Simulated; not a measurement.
Calculated 73Ge NMR of the central transition for BaCu₂GeS₄

Cell: an entry of the Crystallography Open Database (COD), its atoms then relaxed with PBE in this cell.

Space group P3_121 (No. 152); a = 6.2150, c = 15.5340 Å, γ = 120.00°.

```
site  Wyckoff  site symmetry       x       y       z
  Ba       3b            .2.  0.5647  0.9999  0.8333
  Cu       6c              1  0.9298  0.5767  0.9224
  Ge       3a            .2.  0.9998  0.7111  0.6666
 S13       6c              1  0.6657  0.7642  0.6687
 S19       6c              1  0.0438  0.5126  0.7813
```

One atom of each set is listed.

All values are calculated (DFT, r2SCAN, plane waves and PAW, scalar-relativistic, 500 eV cutoff, Γ-centred 5×5×2 k-points, Fermi–Dirac smearing 0.02 eV), not measured.

73Ge has I = 9/2 and Q = -196.0 mb (Pyykkö 2018); at 11.7 T its Larmor frequency is ν₀ = 17.4 MHz. Only the quadrupole interaction is simulated: positions count from each site's isotropic chemical shift, and J coupling is left out, as are shift anisotropy and dipolar coupling, which fast spinning averages.

Question: Simulate the second-order pattern (fast magic-angle spinning, Gaussian broadening 0.4 kHz) of site Ge (4 S at 2.26 Å).

Answer: The calculation gives C_Q = -7.90 MHz and η = 0.63, so ν_Q = 0.329 MHz and the centre of gravity lies at -323 ppm (-5.63 kHz).

(offset (kHz), height): (-13.95, 0), (-13.48, 1), (-13.01, 7), (-12.54, 8), (-12.08, 8), (-11.61, 9), (-11.14, 17), (-10.67, 23), (-10.20, 25), (-9.74, 26), (-9.27, 28), (-8.80, 31), (-8.33, 34), (-7.86, 39), (-7.40, 67), (-6.93, 100), (-6.46, 76), (-5.99, 70), (-5.53, 71), (-5.06, 81), (-4.59, 87), (-4.12, 66), (-3.65, 56), (-3.19, 50), (-2.72, 45), (-2.25, 42), (-1.78, 39), (-1.31, 37), (-0.85, 35), (-0.38, 25), (0.09, 2), (0.56, 0)

The largest force is 0.3 eV/Å, so the atoms aren't at the calculated equilibrium and relaxing them would move these values.

Hardware: 1 thread of Intel Xeon Platinum 8259CL CPU @ 2.50GHz (Skylake/Cascade Lake) (x86_64; 32 cores open to the job, memory cap 3.0 GiB, no GPU), a shared host with a load of 0.7 a core. Wall time 4.7 min, CPU time 4.7 min, peak memory 2.4 GiB.
